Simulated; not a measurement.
All numbers below come from an electronic-structure code, DFT PBE, scalar-relativistic, plane waves, PAW. Settings: cutoff 420 eV, Γ-centred meshes spaced at most about 0.3 Å⁻¹, and about 0.25 Å⁻¹ or finer for metals (2π included), Gaussian smearing. Spin is collinear in cells that carry moments; the others ran without spin or lost their moments.

These are static total energies at zero pressure.

Question: Order these relaxed structures of ScAl₄N by energy, lowest first, with the energy over the lowest of them.
A.
(parallel moments up to 0.9 μB, with smaller opposite ones on Sc)
```cif
data_structure
_symmetry_space_group_name_H-M 'P-6m2'
_symmetry_Int_Tables_number 187
_cell_length_a 5.0915
_cell_length_b 5.0915
_cell_length_c 5.1399
_cell_angle_alpha 90.000
_cell_angle_beta 90.000
_cell_angle_gamma 120.000
_cell_volume 115.39
loop_
_atom_site_label
_atom_site_type_symbol
_atom_site_symmetry_multiplicity
_atom_site_Wyckoff_symbol
_atom_site_fract_x
_atom_site_fract_y
_atom_site_fract_z
_atom_site_occupancy
Al1 Al 1 c 0.33333 0.66667 0.00000 1
Al2 Al 3 k 0.66804 0.83402 0.50000 1
Sc1 Sc 1 a 0.00000 0.00000 0.00000 1
N1 N 1 e 0.66667 0.33333 0.00000 1
```

B.
(no moments)
```cif
data_structure
_symmetry_space_group_name_H-M 'P-6m2'
_symmetry_Int_Tables_number 187
_cell_length_a 6.4637
_cell_length_b 6.4637
_cell_length_c 2.8037
_cell_angle_alpha 90.000
_cell_angle_beta 90.000
_cell_angle_gamma 120.000
_cell_volume 101.45
loop_
_atom_site_label
_atom_site_type_symbol
_atom_site_symmetry_multiplicity
_atom_site_Wyckoff_symbol
_atom_site_fract_x
_atom_site_fract_y
_atom_site_fract_z
_atom_site_occupancy
Sc1 Sc 1 e 0.66667 0.33333 0.00000 1
Al1 Al 1 c 0.33333 0.66667 0.00000 1
Al2 Al 3 k 0.72836 0.86418 0.50000 1
N1 N 1 a 0.00000 0.00000 0.00000 1
```

Answer: B (0 meV/atom), A (769 meV/atom). Forms: B P-6m2; A P-6m2. Both come from invented guesses. The lowest form computed isn't among them: it has space group R3m (No. 160), 16.5 Å³/atom and lies 62 meV/atom below the best shown. Even the lowest of the cells shown lies +0.05 eV/atom against the elements.

The magnetic state reached may not be the lowest. Cells relaxed within their symmetry can be saddle points. Some types were kept out of the candidates beforehand, so the set may lack a known form.
